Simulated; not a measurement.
Level of theory: DFT PBE, scalar-relativistic, plane waves, PAW. All cells share a 420 eV cutoff and Γ-centred k meshes spaced about 0.3 Å⁻¹ or finer (0.25 for metals, 2π included). No spin polarisation.

Relaxed structures of SiW2, with energies over the first row. Coordination counts Si atoms around W (those within 1.25 times the shortest such distance or 1.15 times the sum of covalent radii, 1.27 where that leaves under three; a slash parts the counts of unlike sites).

```csv
#,form,sites,V (Å³/atom),coordination,ΔE (meV/atom)
1,P4/nmm,"Si 2c; W 2c, 2c",14.9,W 1/5,0
2,"Fe2P type, P-62m","Si 2c, 1b; W 3f, 3g",14.8,W 4/5,124
```

A further structure, relaxed alike:

```xyz
6
Lattice="-2.9889 2.9889 2.4626 2.9889 -2.9889 2.4626 2.9889 2.9889 -2.4626" Properties=species:S:1:pos:R:3 pbc="T T T"
Si    0.0000    0.0000    1.2313
Si    0.0000    0.0000    3.6939
W     3.9408    0.9518    0.0000
W    -0.9518    2.0371    2.4626
W     2.0371    0.9518    2.4626
W     0.9518    2.0371    0.0000
```

Q: Where does it fall in the ranking, and at what energy?

A: It falls between rows 1 and 2, 24 meV/atom above row 1, with space group I4/mcm (No. 140) and 14.7 Å³/atom. Counting Si atoms around W, this cell has W 4 and row 1 has W 1/5. This cell holds Si–Si chains (shortest 2.46 Å); in row 1 the shortest Si–Si distance is 2.67 Å, near bonding range too. Around Si lie 2 Si at 2.46 Å and 8 W at 2.56 Å; W is surrounded by 4 Si at 2.56 Å, 1 W at 2.69 Å, 2 W at 2.90 Å and 8 W at 3.11–3.18 Å.

For metals, differences of a few meV/atom aren't resolved. These runs have no spin–orbit coupling, which can matter for W. With atoms moved at random, row 1 came back. Row 2 and the further cell had no clear such test and can be saddle points.

Wall-clock times, where recorded: PBE cell relaxation (3 runs, 6 to 9 atoms), 53 s to 3.2 min each on one thread; PBE phonon run, 4.5 min on 3 threads. They ran on Arm Neoverse V1. Launch command of the longest: `dft run input.yaml --threads 3 --pin off --max-ram 7680MiB --backend cpu --events-out ev --progress --plain --runs-dir out`. This isn't a like-for-like benchmark. The hosts were shared, so the times are rough. The program was a development build.
